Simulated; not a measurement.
Theory: DFT PBE, scalar-relativistic, plane waves, PAW. All cells share a 420 eV cutoff and Γ-centred k meshes spaced at most about 0.3 Å⁻¹ (about 0.25 or finer for metals, 2π included). Spin is collinear in cells that carry moments; the others ran without spin or lost their moments.

These are static total energies at zero pressure.

Question: Order these relaxed structures of VMo3Se8 by energy, lowest first, with the energy over the lowest of them.
A.
(no moments)
```cif
data_structure
_symmetry_space_group_name_H-M 'P-3m1'
_symmetry_Int_Tables_number 164
_cell_length_a 6.6196
_cell_length_b 6.6196
_cell_length_c 7.4401
_cell_angle_alpha 90.000
_cell_angle_beta 90.000
_cell_angle_gamma 120.000
_cell_volume 282.34
loop_
_atom_site_label
_atom_site_type_symbol
_atom_site_symmetry_multiplicity
_atom_site_Wyckoff_symbol
_atom_site_fract_x
_atom_site_fract_y
_atom_site_fract_z
_atom_site_occupancy
V1 V 1 a 0.00000 0.00000 0.00000 1
Mo1 Mo 3 e 0.50000 0.00000 0.00000 1
Se1 Se 2 d 0.66667 0.33333 0.22796 1
Se2 Se 6 i 0.67435 0.83718 0.22378 1
```

B.
(parallel moments up to 0.9 μB)
```cif
data_structure
_symmetry_space_group_name_H-M 'P-6m2'
_symmetry_Int_Tables_number 187
_cell_length_a 3.3248
_cell_length_b 3.3248
_cell_length_c 30.7826
_cell_angle_alpha 90.000
_cell_angle_beta 90.000
_cell_angle_gamma 120.000
_cell_volume 294.69
loop_
_atom_site_label
_atom_site_type_symbol
_atom_site_symmetry_multiplicity
_atom_site_Wyckoff_symbol
_atom_site_fract_x
_atom_site_fract_y
_atom_site_fract_z
_atom_site_occupancy
V1 V 1 a 0.00000 0.00000 0.00000 1
Mo1 Mo 2 g 0.00000 0.00000 0.75384 1
Mo2 Mo 1 b 0.00000 0.00000 0.50000 1
Se1 Se 2 h 0.33333 0.66667 0.80800 1
Se2 Se 2 h 0.33333 0.66667 0.30032 1
Se3 Se 2 i 0.66667 0.33333 0.94795 1
Se4 Se 2 i 0.66667 0.33333 0.44584 1
```

Answer: B (0 meV/atom), A (172 meV/atom). Forms: B P-6m2; A P-3m1. Counting Se atoms around Mo and V (those within 1.25 times the shortest such distance or 1.15 times the sum of covalent radii, 1.27 where that leaves under three): B has V 6, Mo 6; A has V 6, Mo 6. Both come from invented guesses.

Weakly bound directions are ill-defined at this level, which has no dispersion term (P-6m2, P-3m1), and this can change margins and order among such cells. In P-3m1 an odd number of electrons in the primitive cell allows no gap without spin; a larger cell or a magnetic state could open one. No Hubbard U is applied to the 3d shell of V. Another magnetic order may lie lower. Cells relaxed within their symmetry can be saddle points. Some types were kept out of the candidates beforehand, so the set may lack a known form.
